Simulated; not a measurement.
# Structures of Rb2Ag: which is lowest?

Plane-wave DFT with scalar-relativistic PAW potentials, cutoff 500 eV, Γ-centred meshes chosen by cell and gap, Gaussian smearing with energies taken to zero width. Every cell was relaxed (cell and atoms) in a run of its own, within the symmetry of its start. Functional: r2SCAN.

Relaxed structures (starts from databases or built by putting these elements on another compound's sites):
A. Fm-3m, 3 atoms in the computed cell, a = 8.651 Å; sites (symmetry × multiplicity) Rb -43m × 8, Ag m-3m × 4; start: built
B. P6/mmm, 3 atoms in the computed cell, a = 6.188 Å, c = 4.060 Å; sites (symmetry × multiplicity) Rb -6m2 × 2, Ag 6/mmm × 1; start: built

Q: Rank them by energy. Could pressure change the order?

A:
| structure | group | E − E(lowest) (meV/atom) | V (Å³/atom) | gap on mesh (eV) |
| --- | --- | --- | --- | --- |
| A | Fm-3m | 0.0 | 53.95 | 0.00 |
| B | P6/mmm | 120 | 44.87 | 0.00 |

A is lowest, 120 meV/atom under B. B is denser by 9.08 Å³/atom, so pressure favours it: ΔE/ΔV, with ΔE in eV and 1 eV/Å³ = 160.2 GPa, gives about 2.1 GPa for equal enthalpy if both cells were rigid, a rough figure since the two compress differently. Other structures may lie lower than all of these, and vibrations aren't counted.

Of two timed runs behind this (r2SCAN cell relaxation; inputs of 3 atoms), the shorter needed 45 s of wall time and the longer 3.6 min, on one thread of Arm Neoverse V1. Launch command: `dft run input.yaml --threads 1 --pin off --max-ram 2560MiB --backend cpu --events-out ev --progress --plain --runs-dir out`. The hosts were shared, and the program was a development build.
